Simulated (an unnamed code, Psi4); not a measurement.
Computed against measured: atomisation enthalpy at 298 K

6 molecules with nitrogen; the atomisation enthalpy at 298 K in kJ/mol, computed less measured. Shapes, held fixed at every level: PBE0-D4/def2-TZVP. Flexible molecules stand in one conformer, not always the lowest. Thermal terms are harmonic and unscaled (PBE0-D4/def2-TZVP); the spin-orbit lowering of the free atoms is taken from their spectra. Programs: unnamed code, Psi4 1.11. Measured values: Active Thermochemical Tables, CRC Handbook of Chemistry and Physics.

Levels: A = HF/3-21G; B = HF/def2-TZVPP; C = PBE-D4/def2-TZVPP; D = CCSD(T)/def2-SVP; E = CCSD/def2-TZVPP.

```json
{"molecule": "HOCN (cyanic acid)", "from tabulated heats": "1671", "A": "-923", "B": "-697", "C": "+103", "D": "-121", "E": "-121"}
{"molecule": "NH3 (ammonia)", "from tabulated heats": "1172", "A": "-521", "B": "-411", "C": "+13", "D": "-105", "E": "-53"}
{"molecule": "N2H3 (hydrazinyl radical)", "from tabulated heats": "1374", "A": "-811", "B": "-614", "C": "+86", "D": "-145", "E": "-94"}
{"molecule": "C2H3N (SMILES [C-]#[N+]C)", "from tabulated heats": "2397", "A": "-909", "B": "-759", "C": "+70", "D": "-134", "E": "-136"}
{"molecule": "CH3NO (formamide)", "from tabulated heats": "2286", "A": "-1028", "B": "-807", "C": "+98", "D": "-153", "E": "-134"}
{"molecule": "CH4N2O (urea)", "from tabulated heats": "3029", "A": "-1424", "B": "-1118", "C": "+129", "D": "-229", "E": "-190"}
```

**Question.** Sum up the errors.

**Answer.** 
| level | kind | mean error | mean absolute error | worst case |
| --- | --- | --- | --- | --- |
| HF/3-21G | Hartree–Fock | -936.0 | 936.0 | CH4N2O |
| HF/def2-TZVPP | Hartree–Fock | -734.3 | 734.3 | CH4N2O |
| PBE-D4/def2-TZVPP | GGA | +83.2 | 83.2 | CH4N2O |
| CCSD(T)/def2-SVP | coupled cluster or CI | -147.8 | 147.8 | CH4N2O |
| CCSD/def2-TZVPP | coupled cluster or CI | -121.3 | 121.3 | CH4N2O |

On this set PBE-D4/def2-TZVPP has the smallest mean absolute error and HF/3-21G the largest. HF/3-21G is too low in 6 of 6; HF/def2-TZVPP is too low in 6 of 6; PBE-D4/def2-TZVPP is too high in 6 of 6; CCSD(T)/def2-SVP is too low in 6 of 6; CCSD/def2-TZVPP is too low in 6 of 6. Heats of the atoms come from ATcT where it has them. The levels differ in basis as well as in method. The tabulated values of C2H3N, CH4N2O are in doubt (older tables, estimates, or at odds with other calculations) and kept here. Over the 4 molecules whose values aren't doubted the mean absolute errors are A 820.8; B 632.2; C 75.0; D 131.0; E 100.5. For HF/3-21G and HF/def2-TZVPP and CCSD/def2-TZVPP the error tends to grow with the atomisation enthalpy. Hartree–Fock lacks correlation and underbinds. Correlated wave functions converge slowly with the basis. CCSD also lacks the triples, which bind further. Open shells run unrestricted. The set is small.

Wall time of the runs: CCSD(T)/def2-SVP single point in the unnamed code (6 runs, 4 to 8 atoms), 0.25 to 1.4 s each on 2 to 4 threads; PBE-D4/def2-TZVPP single point in the unnamed code (6 runs, 4 to 8 atoms), 0.35 to 2 s each on 2 to 4 threads; CCSD(T)/def2-TZVPP single point in the unnamed code (6 runs, 4 to 8 atoms), 1.6 to 29 s each on 2 to 4 threads; PBE0-D4/def2-TZVP vibrational analysis in the unnamed code (6 runs, 4 to 8 atoms), 7 to 42 s each on 2 to 4 threads. They ran on various AMD EPYC, Arm Neoverse and Intel Xeon processors. The hosts were shared with other jobs. The unnamed code was a development build.
